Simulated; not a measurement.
**CrB3P4 (P-43m) at 2 levels of theory**

One geometry, relaxed with PBE; plane waves with PAW potentials, scalar-relativistic. Collinear spin, ending at 2.7 μB a primitive cell. Gaps are the least over mesh and band path; pressure is positive in compression.

```cif
data_structure
_symmetry_space_group_name_H-M 'P 1'
_symmetry_Int_Tables_number 1
_cell_length_a 4.7709
_cell_length_b 4.7709
_cell_length_c 4.7709
_cell_angle_alpha 90.000
_cell_angle_beta 90.000
_cell_angle_gamma 90.000
_cell_volume 108.59
loop_
_atom_site_label
_atom_site_type_symbol
_atom_site_fract_x
_atom_site_fract_y
_atom_site_fract_z
_atom_site_occupancy
Cr1 Cr 0.00000 0.00000 0.00000 1
B1 B 0.00000 0.50000 0.50000 1
B2 B 0.50000 0.50000 0.00000 1
B3 B 0.50000 0.00000 0.50000 1
P1 P 0.26752 0.73248 0.73248 1
P2 P 0.73248 0.73248 0.26752 1
P3 P 0.73248 0.26752 0.73248 1
P4 P 0.26752 0.26752 0.26752 1
```

| level | cutoff (eV) | k mesh | gap (eV) | pressure (GPa) | largest moment (μB) |
| --- | --- | --- | --- | --- | --- |
| PBE | 420 | 6×6×6 | 0 | 0.0 | 2.06 |

Q: What comes out on the same cell with r2SCAN?

A:
```csv
level,cutoff (eV),k mesh,gap (eV),pressure (GPa),largest moment (μB)
r2SCAN,500,6×6×6,0,0.1,2.38
```

The state reached may not be the lowest one.

The cell was found from a structure generator's guess, not taken from experiment.

Run times: 4 of the runs behind this (inputs of 8 atoms) took 20 s to 3.1 min of wall time each, on one thread of Intel Xeon Platinum 8488C (Sapphire Rapids). For example: PBE cell relaxation (2 runs), 20 to 33 s each; r2SCAN single point, 3.1 min. Each time covers all that its run computed. The hosts were shared, and the program was a development build.
